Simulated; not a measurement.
The elements of this relaxed trial crystal are hidden behind letters.

```
lattice vectors (Å)
  -1.6290    1.6290    7.4456
   1.6290   -1.6290    7.4456
   1.6290    1.6290   -7.4456
fractional positions
X 0.0000 0.0000 0.0000
Z 0.6771 0.6771 0.0000
Z 0.3229 0.3229 0.0000
Q 0.8275 0.8275 0.0000
Q 0.1725 0.1725 0.0000
```

The calculation used an electronic-structure code, DFT PBE, scalar-relativistic, plane waves, PAW. Settings of the last relaxation (5-atom cell): 420 eV, 14×14×14 k points, Gaussian smearing of 0.10 eV, no spin polarisation.

| Property | Result |
| --- | --- |
| Space group | I4/mmm (No. 139) |
| Conventional cell | a = 3.258 Å, c = 14.891 Å |
| Volume per atom | 15.81 Å³ |
| Density | 5.26 g/cm³ |
| Energy over the elements | −1.25 eV/atom |
| Gap on the 14×14×14 mesh of the 5-atom cell | 0 eV (a metal) |

Energies are uncorrected and count from the elements' standard states at the same level.

Task: X is an s-block element of period 4, Z is a d-block element of period 5 and Q is a p-block element of period 2. Which elements are they?

Result: X = Ca, Z = Zr, Q = N, so the formula is CaZr2N2. Density times volume gives a mean mass of 5.26 × 15.81/1.6605 = 50.1 u per atom, and this set has 50.1 u. Ca has 2 N at 2.57 Å, 4 Ca at 3.26 Å and 8 Zr at 3.50 Å; Zr has 5 N at 2.24–2.30 Å, 8 Zr at 3.17–3.26 Å and 4 Ca at 3.50 Å; N has 5 Zr at 2.24–2.30 Å and 1 Ca at 2.57 Å. Other sets within the hints have nearly the same mass, so mass alone doesn't settle it; this one was computed.

A structure relaxed within its symmetry needn't be a true minimum.

Wall times with 5 atoms in the input, where recorded: PBE single point, 22 s; PBE cell relaxation (2 runs), 25 s to 2.1 min each. They ran on one thread of Intel Xeon 6975P-C (Granite Rapids). Launch command: `dft run input.yaml --threads 1 --pin off --max-ram 2560MiB --backend cpu --events-out ev --progress --plain --runs-dir out`. Each time covers all that its run computed. The hosts were shared, and the program was a development build.
